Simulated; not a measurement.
Method: DFT PBE, scalar-relativistic, plane waves, PAW. Cutoff 420 eV, Γ-centred meshes of about 0.25 Å⁻¹ or finer for metals and 0.3 Å⁻¹ for insulators (2π included), Gaussian smearing. No spin polarisation.

All energies are static (0 K, no zero-point motion).

Two forms of InGaO were relaxed alike.

A.

```cif
data_structure
_symmetry_space_group_name_H-M 'P-3m1'
_symmetry_Int_Tables_number 164
_cell_length_a 3.1432
_cell_length_b 3.1432
_cell_length_c 14.4479
_cell_angle_alpha 90.000
_cell_angle_beta 90.000
_cell_angle_gamma 120.000
_cell_volume 123.62
loop_
_atom_site_label
_atom_site_type_symbol
_atom_site_symmetry_multiplicity
_atom_site_Wyckoff_symbol
_atom_site_fract_x
_atom_site_fract_y
_atom_site_fract_z
_atom_site_occupancy
In1 In 2 d 0.33333 0.66667 0.60223 1
Ga1 Ga 2 c 0.00000 0.00000 0.08712 1
O1 O 2 d 0.33333 0.66667 0.13747 1
```

B.

```cif
data_structure
_symmetry_space_group_name_H-M 'P3m1'
_symmetry_Int_Tables_number 156
_cell_length_a 3.1316
_cell_length_b 3.1316
_cell_length_c 7.0174
_cell_angle_alpha 90.000
_cell_angle_beta 90.000
_cell_angle_gamma 120.000
_cell_volume 59.60
loop_
_atom_site_label
_atom_site_type_symbol
_atom_site_symmetry_multiplicity
_atom_site_Wyckoff_symbol
_atom_site_fract_x
_atom_site_fract_y
_atom_site_fract_z
_atom_site_occupancy
In1 In 1 b 0.33333 0.66667 0.39833 1
Ga1 Ga 1 c 0.66667 0.33333 0.77351 1
O1 O 1 a 0.00000 0.00000 0.88316 1
```

Question: Which is lower in energy, and by how much?

Answer: A is lower, by 129 meV/atom. A has space group P-3m1 (No. 164), 20.6 Å³/atom and no gap on its mesh; B has space group P3m1 (No. 156), 19.9 Å³/atom and no gap. Counting O atoms around Ga and In (those within 1.25 times the shortest such distance or 1.15 times the sum of covalent radii; the shortest distance is added where it is long for a bond), A has In 3 from 4.2 Å, Ga 3 and B has In 6 from 3.9 Å, Ga 3. Both come from trial cells of a structure search.

No dispersion correction is applied, so the spacing and binding between layers, chains or molecules are poorly described (P-3m1, P3m1), and this can change margins and order among such cells. The zero gap of P3m1 may come from the functional, which often closes small gaps, or the cell may be a true semimetal. A magnetic state wasn't ruled out in cells without spin, among them P3m1. Trial moments fell under 0.15 μB along the way in P-3m1; another start might hold them. A has imaginary phonons (to 29i cm⁻¹ on its k mesh, which matters in a metal), so it may be a saddle point. Other cells relaxed within their symmetry can be saddle points.

Wall time of the runs, where recorded: PBE single point (2 runs, 6 atoms), 28 to 29 s each on one thread; PBE cell relaxation (2 runs, 3 to 6 atoms), 4.8 to 5.2 min each on one thread; PBE phonon run, 25 min on 3 threads. They ran on Intel Xeon at 2.5 GHz (Skylake/Cascade Lake). Launch command of the longest: `dft run input.yaml --threads 3 --pin off --max-ram 7680MiB --backend cpu --events-out ev --progress --plain --runs-dir out`. The times give a sense of scale, and aren't a controlled comparison. The hosts were shared, so the times are rough. The program was a development build.
